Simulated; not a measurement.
**6 guesses for LaYN2 and where they end**

These are results of DFT PBE, scalar-relativistic, plane waves, PAW, not measurements. Settings: cutoff 420 eV, Γ-centred meshes spaced at most about 0.3 Å⁻¹, and about 0.25 Å⁻¹ or finer for metals (2π included), Gaussian smearing. No spin polarisation in the final relaxations.

Each guess was relaxed in cell and atoms at zero pressure, within the symmetry of its start. These are static total energies at zero pressure. Coordination counts N atoms around La and Y (those within 1.25 times the shortest such distance or 1.15 times the sum of covalent radii; a plus sign parts nearer from farther groups).

```csv
guess,made from,start group,V start (Å³/atom),end group,V end (Å³/atom),coordination at the end,gap on mesh (eV),E over the lowest end (meV/atom)
1,ScCoC2 type,P4/nmm,15.2,P4/nmm,16.5,"La 1+4+4, Y 4",0,762
2,random cell,P6mm,21.1,P6mm,19.7,"La 6, Y 6",0,1240
3,KRbCl2 type,P4/mmm,16.7,?,?,?,?,?
4,LiVS2 type,P-3m1,16.5,P-3m1,16.8,"La 6, Y 6",0.07,0
5,KAuO2 type,Pmmm,15.9,Pmmm,17.0,"La 4, Y 8",0,545
6,KAuO2 type,Pmmm,15.9,Pmmm,17.4,"La 8, Y 4",0,360
```

Guess 3 as it starts:

```
La Y N
1.0
     4.55351    0.00000    0.00000
     0.00000    4.55351    0.00000
     0.00000    0.00000    3.21998
La Y N
1 1 2
Direct
  0.00000 0.00000 0.00000
  0.50000 0.50000 0.00000
  0.00000 0.50000 0.50000
  0.50000 0.00000 0.50000
```

Question: Predict the end of this guess and its energy over the lowest end.

Answer: It ends in La and Y ordered on caesium chloride sites, space group P4/mmm (No. 123), with a = 4.380 Å, c = 3.092 Å, 14.8 Å³/atom and no gap. It lies 0.47 eV/atom over the lowest end, above guess 6 and below guess 5. Counting N atoms around La and Y, this end has La 8, Y 8 and the lowest (guess 4) has La 6, Y 6.

```
La Y N
1.0
     4.37956    0.00000    0.00000
     0.00000    4.37956    0.00000
     0.00000    0.00000    3.09189
La Y N
1 1 2
Direct
  0.00000 0.00000 0.00000
  0.50000 0.50000 0.00000
  0.00000 0.50000 0.50000
  0.50000 0.00000 0.50000
```

Energies over the elements count from the elements' standard structures at the same level (N₂ as a molecule), with no fitted energy shifts.

Question: Is the lowest end bound against the elements?

Answer: Yes: its formation energy is −1.134 eV/atom. It lies below the elements, which doesn't yet make it stable against other compounds or structures.

Cells relaxed within their symmetry can be saddle points. A lower structure may well exist outside this small set. Some structure types and database cells were kept out of the candidates from the start, so a known form may be missing.

Cost: 6 of the runs behind this (PBE cell relaxation; inputs of 4 to 8 atoms) took 12 to 86 s of wall time each (median 34 s), on one thread of AMD EPYC 9R45 (Zen 5). Launch command: `dft run input.yaml --threads 1 --pin off --max-ram 2560MiB --backend cpu --events-out ev --progress --plain --runs-dir out`. The hosts were shared, so the times are rough. The program was a development build.
